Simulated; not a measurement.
**One structure type (F-43m), one member withheld**

Computed with DFT, PBE, all-electron LAPW, scalar-relativistic.

All cells have space group F-43m and are held fixed (conventional cell and sites). Prototypes and MP cells are computed structures that needn't be known or stable phases of these compounds. Gaps are the smallest over the k mesh and a high-symmetry path; Bader charges come from PAW runs of the same cells. Open d or f shells run without spin or U come out metallic where the real compound may not be. Semilocal functionals give too small gaps and can close them; gaps under 0.4 eV may also close off the mesh. Rows with a moment start ferromagnetic; other orders may lie lower, and can open a gap.

No spin–orbit coupling, which matters for the heavy atoms here.

CdO: a = 5.13 Å, b = 5.13 Å, c = 5.13 Å; Cd 4a (0.000 0.000 0.000), O 4d (0.250 0.250 0.750); 13×13×13 mesh, smearing 0.05 eV, zincblende type, relaxed by us
SnO: a = 5.48 Å, b = 5.48 Å, c = 5.48 Å; Sn 4a (0.000 0.000 0.000), O 4d (0.250 0.250 0.750); 12×12×12 mesh, smearing 0.08 eV, zincblende type, relaxed by us
FeO: a = 4.60 Å, b = 4.60 Å, c = 4.60 Å; Fe 4a (0.000 0.000 0.000), O 4d (0.250 0.250 0.750); 13×13×13 mesh, smearing 0.08 eV, zincblende type, relaxed by us
CaO: a = 5.24 Å, b = 5.24 Å, c = 5.24 Å; Ca 4a (0.000 0.000 0.000), O 4d (0.250 0.250 0.750); 11×11×11 mesh, smearing 0.05 eV, zincblende type, relaxed by us
MgO: a = 4.61 Å, b = 4.61 Å, c = 4.61 Å; Mg 4a (0.000 0.000 0.000), O 4d (0.250 0.250 0.750); 13×13×13 mesh, smearing 0.08 eV, zincblende type, relaxed by us
CuO: a = 4.52 Å, b = 4.52 Å, c = 4.52 Å; Cu 4a (0.000 0.000 0.000), O 4d (0.250 0.250 0.750); 16×16×16 mesh, smearing 0.05 eV, zincblende type, relaxed by us

```json
{"compound": "CdO", "P (GPa)": "0.1", "gap (eV)": "none", "cell moment (μB)": "unpolarised run", "Bader charges (e)": "Cd +1.13, O -1.13"}
{"compound": "FeO", "P (GPa)": "0.0", "gap (eV)": "none", "cell moment (μB)": "4.0", "Bader charges (e)": "Fe +1.27, O -1.27"}
{"compound": "CaO", "P (GPa)": "0.0", "gap (eV)": "3.27", "cell moment (μB)": "unpolarised run", "Bader charges (e)": "Ca +1.48, O -1.48"}
{"compound": "MgO", "P (GPa)": "0.1", "gap (eV)": "3.48", "cell moment (μB)": "unpolarised run", "Bader charges (e)": "Mg +1.70, O -1.70"}
{"compound": "CuO", "P (GPa)": "0.0", "gap (eV)": "none", "cell moment (μB)": "unpolarised run", "Bader charges (e)": "Cu +1.02, O -1.02"}
```

(1) Predict the row of SnO (its pressure aside) (no spin polarisation).

Results:

(1) Gap (eV): none, Bader charges (e): Sn +1.23, O -1.23.

Run times: 12 timed runs behind this (inputs of 2 atoms) took 11 to 79 s of wall time each (median 22 s), on one thread of various AMD EPYC and Arm Neoverse processors (where recorded). Some hosts were shared, and the program was a development build.
